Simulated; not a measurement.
# CaFeAsF (P4/nmm): equation of state

An exercise on one series of results from a longer session: the logs are not shown, and one member is left open.

Method: DFT PBE, scalar-relativistic, plane waves, PAW.

Spin polarisation is switched off on purpose; where the compound carries moments, volume, stiffness and gap are then not the real material's.

### The starting structure

Symmetry: P4/nmm, No. 129, tetragonal system. Conventional cell: a = 3.887 Å, b = 3.887 Å, c = 8.360 Å, α = 90.00°, β = 90.00°, γ = 90.00°. As (site symmetry 4mm) has 4 Fe at 2.32 Å as nearest neighbours. Fe (site symmetry -4m2) is surrounded by 4 As at 2.32 Å. Ca (site symmetry 4mm) is surrounded by 4 F at 2.35 Å. F (site symmetry -4m2) is surrounded by 4 Ca at 2.35 Å.

As a file:

```
CELL_PARAMETERS angstrom
3.88749 0.00000 0.00000
0.00000 3.88749 0.00000
0.00000 0.00000 8.35958
ATOMIC_POSITIONS crystal
As 0.50000 0.00000 0.15246
As 0.00000 0.50000 0.84754
Fe 0.00000 0.00000 0.00000
Fe 0.50000 0.50000 0.00000
Ca 0.00000 0.50000 0.34145
Ca 0.50000 0.00000 0.65855
F 0.00000 0.00000 0.50000
F 0.50000 0.50000 0.50000
```

This cell comes from an earlier session at PBE: 15.792 Å³/atom at 0.01 GPa, on a 8×8×4 mesh.

Volume factors to run: 0.980, 1.020, 0.960, 1.040.

Set-up of the first run:

File input.yaml:

```yaml
crystal:
  lattice:
    - [3.8614008227, 0.0, 0.0]
    - [0.0, 3.8614008227, 0.0]
    - [0.0, 0.0, 8.3034750495]
  atoms:
    - { symbol: As, position: [0.5, 0.0, 0.1524557647] }
    - { symbol: As, position: [0.0, 0.5, 0.8475442353] }
    - { symbol: Fe, position: [0.0, 0.0, 0.0] }
    - { symbol: Fe, position: [0.5, 0.5, 0.0] }
    - { symbol: Ca, position: [0.0, 0.5, 0.3414511062] }
    - { symbol: Ca, position: [0.5, 0.0, 0.6585488938] }
    - { symbol: F, position: [0.0, 0.0, 0.5] }
    - { symbol: F, position: [0.5, 0.5, 0.5] }
basis:
  ecutwfc: 420
  ecutrho_ratio: 4
kpoints:
  mp_grid: { grid: [8, 8, 4] }
hamiltonian:
  xc: pbe
scf:
  occupations: { method: gaussian, width: 0.05 }
output:
  forces: true
  stress: true
  eigenvalues: true
relax:
  f_tol: 0.01
  max_steps: 40
  cell: { stress_tol: 0.1, fix: [volume] }
```

The run is started by

```console
$ dft run input.yaml --threads 2 --pin off --max-ram 5120MiB --backend cpu --events-out ev --progress --plain --runs-dir out
```

Steps of the session up to this table: Volume × 0.980; Volume × 1.020; Volume × 0.960; At 1.040 of the relaxed volume.

One table of the session follows, with a row left open; its other results are not shown here.

It belongs to the step «The fit». 

```
volume (Å³/atom)  energy (meV/atom)  pressure (GPa)
          15.160               6.83            3.60
          15.476                  ?               ?
          15.792               0.00            0.01
          16.108               1.52           -1.52
          16.424               5.89           -2.89
```

Estimate the missing values for volume (Å³/atom) = 15.476.

Worked estimate for «energy (meV/atom)». A straight line through the neighbours (15.160, 6.83) and (15.792, 0.00) gives 6.83 + (0.00 − 6.83) × (15.476 − 15.160) / (15.792 − 15.160) = 3.41; a parabola fitted to 3 rows on both sides gives 1.77.

As computed: energy (meV/atom): 1.64; pressure (GPa): 1.71. In «energy (meV/atom)» the line misses by +1.77 and the parabola by +0.13.

Run times: 5 of the runs behind this (inputs of 8 atoms) took 29 to 52 s of wall time each (median 29 s), on 2 threads of Intel Xeon 6975P-C (Granite Rapids). The hosts were shared with other jobs. The program was a development build.
